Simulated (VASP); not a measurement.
# Mg: screened Coulomb integrals in one shell of a free atom (constrained RPA), by potentials

Mg, atom in box, 1 atom in the cell.

| Potentials | Screened Coulomb integral, mean over all pairs of the shell (eV) |
|---|---|
| Mg_GW | 6.49 |
| Mg_sv_GW | 6.49 |

Limits: the atom sits in a small periodic box, whose images bear on all the integrals, and no larger one was tried; row 2: the cutoff lies under the usual one of these potentials, so the numbers hold a basis-set error.

## Input of the first row

INCAR.step1:
```
ENCUT = 420
PREC = Accurate
ISMEAR = -1
SIGMA = 0.1
LASPH = True
EDIFF = 1E-7
GGA = PE
ALGO = Normal
NELM = 150
LWAVE = True
LCHARG = False
```

INCAR.step2, as INCAR.step1 but for:
```
- ALGO = Normal
- NELM = 150
+ ALGO = Exact
+ NELM = 1
+ NBANDS = 151
+ LOPTICS = True
```

INCAR.step3:
```
ENCUT = 420
PREC = Accurate
ISMEAR = -1
SIGMA = 0.1
LASPH = True
GGA = PE
ALGO = CRPA
NBANDS = 152
ENCUTGW = 100
PRECFOCK = Fast
LOCALIZED_BASIS = BLOCH
LWAVE = False
LCHARG = False
NCRPA_BANDS = 1
NTARGET_STATES = 1
```

INCAR.step4, as INCAR.step3 but for:
```
- NCRPA_BANDS = 1
```

KPOINTS:
```
k-points
0
Gamma
  1 1 1
```

POSCAR:
```
Mg
1.0
    7.5000000000      0.0000000000      0.0000000000
    0.0000000000      7.5000000000      0.0000000000
    0.0000000000      0.0000000000      7.5000000000
Mg
1
Direct
    0.5000000000      0.5000000000      0.5000000000
```

Commands (each step's output is kept before the next begins):
```
cat potpaw_PBE.64/Mg_GW/POTCAR > POTCAR
cp INCAR.step1 INCAR
mpirun -np 4 vasp_std > vasp.out
cp INCAR.step2 INCAR
mpirun -np 4 vasp_std > vasp.out
cp INCAR.step3 INCAR
mpirun -np 4 vasp_std > vasp.out
rm WFULL*.tmp
cp INCAR.step4 INCAR
mpirun -np 4 vasp_std > vasp.out
```

Changes of the last row against the first:
```
(step 2)
- NBANDS = 151
+ NBANDS = 155
(step 3)
- NBANDS = 152
- NCRPA_BANDS = 1
- NTARGET_STATES = 1
+ NBANDS = 156
+ NCRPA_BANDS = 5
+ NTARGET_STATES = 5
(step 4)
- NBANDS = 152
- NTARGET_STATES = 1
+ NBANDS = 156
+ NTARGET_STATES = 5
- cat potpaw_PBE.64/Mg_GW/POTCAR > POTCAR
+ cat potpaw_PBE.64/Mg_sv_GW/POTCAR > POTCAR
```

VASP 6.6.1 took 459 s on 4 cores (Intel Xeon Platinum 8259CL @ 2.50GHz (Skylake/Cascade Lake)), a shared host.
